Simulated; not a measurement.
Is this NdAl structure a true minimum?

The cell was reached from a generator's guess, though it ends in a space group that the part of the Crystallography Open Database at hand lists for this formula.

Method: DFT PBE, scalar-relativistic, plane waves, PAW, and for the lanthanide a 4f-in-core norm-conserving potential. Settings: cutoff 660 eV, Γ-centred mesh 12×12×12 on the computed 2-atom cell, Gaussian smearing of 0.10 eV; no spin polarisation.

The cell below (2 atoms, space group Pm-3m (No. 221)) is relaxed within its symmetry.

```yaml
crystal:
  lattice:
    - [3.72387, 0.00000, 0.00000]
    - [0.00000, 3.72387, 0.00000]
    - [0.00000, 0.00000, 3.72387]
  atoms:
    - { symbol: Nd, position: [0.00000, 0.00000, 0.00000] }
    - { symbol: Al, position: [0.50000, 0.50000, 0.50000] }
```

For the test a repeat of it with 8 atoms (edges 3.72, 7.45, 7.45 Å) was strained at random (σ = 1.5 % a component), the atoms were moved at random (σ = 0.10 Å), and all was relaxed again on a coarse 6×4×4 mesh (in the run’s order of axes) with 0.20 eV smearing, with no symmetry imposed.

Problem. Is the structure stable against such a distortion?

Solution. It returns, within 1 meV/atom of the unmoved cell on that mesh and with the same symmetry when read at 0.1 Å (Cmmm at 0.01 Å, so small strains and shifts remain). So it is stable against the distortions that fit this cell and that this random move excites. Modes that don't fit the cell aren't tested.

The lanthanide is trivalent by construction, without f bands, f moments or other valences.

Wall-clock times, where recorded: PBE single point (8 atoms), 46 s; PBE cell relaxation (2 runs, 2 to 8 atoms), 55 s to 7.5 min each. They ran on one thread of Intel Xeon at 2.5 GHz (Skylake/Cascade Lake). Launch command: `dft run input.yaml --threads 1 --pin off --max-ram 2816MiB --backend cpu --events-out ev --progress --plain --runs-dir out`. The times give a sense of scale, and aren't a controlled comparison. The hosts were shared with other jobs. The program was a development build.
